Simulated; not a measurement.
## Formation energy of LaAu

```
CELL_PARAMETERS angstrom
2.00727 -5.76973 0.00000
2.00727 5.76973 0.00000
0.00000 0.00000 4.84923
ATOMIC_POSITIONS crystal
La 0.86464 0.13536 0.75000
La 0.13536 0.86464 0.25000
Au 0.58758 0.41242 0.75000
Au 0.41242 0.58758 0.25000
```

The cell comes from a relaxation on PAW files under the same functional, begun from a database entry that needn't be the ground state.

All numbers are PBE results (scalar-relativistic) from the program, with a Γ-centred 10×10×8 k mesh, Fermi–Dirac smearing of 0.05 eV, no spin polarisation. Methods: LAPW: all electrons, basis error target 0.5 meV/atom; PAW: frozen-core files, cutoff 420 eV.

The elements are taken as Au fcc, La dhcp, each relaxed on PAW files under the same functional and computed by the same method as the compound; zero-point and thermal terms are left out.

Spin–orbit coupling is left out, which matters for the heavy atoms.

(1) Give the formation energy by each method, with the residual pressure at this cell and the LAPW gap.

(2) Give the LAPW value for one formula unit in kJ/mol.

(3) How does the cell move when LAPW relaxes it further?

## Answers

(1) 

```
method  ΔE(formation) (eV/atom)  P at this cell (GPa)  gap (eV)
  LAPW                   -0.831                  0.01      0.00
   PAW                   -0.831                  0.00         –
```

(2) -0.831 eV/atom × 2 atoms × 96.485 kJ/(mol·eV) = -160.4 kJ/mol, at zero temperature and without zero-point motion.

(3) It takes no step: the LAPW pressure of 0.01 GPa and the forces already lie within the run's tolerances.

Cost: 3 timed runs behind this (inputs of 4 atoms) needed 22 s to 3.8 min of wall time each, on 2 threads of AMD EPYC 7R43 (Zen 3). Launch command: `dft run input.yaml --threads 2 --pin off --max-ram 6144MiB --backend cpu --events-out ev --progress --plain --runs-dir out`. The hosts were shared, and the program was a development build.
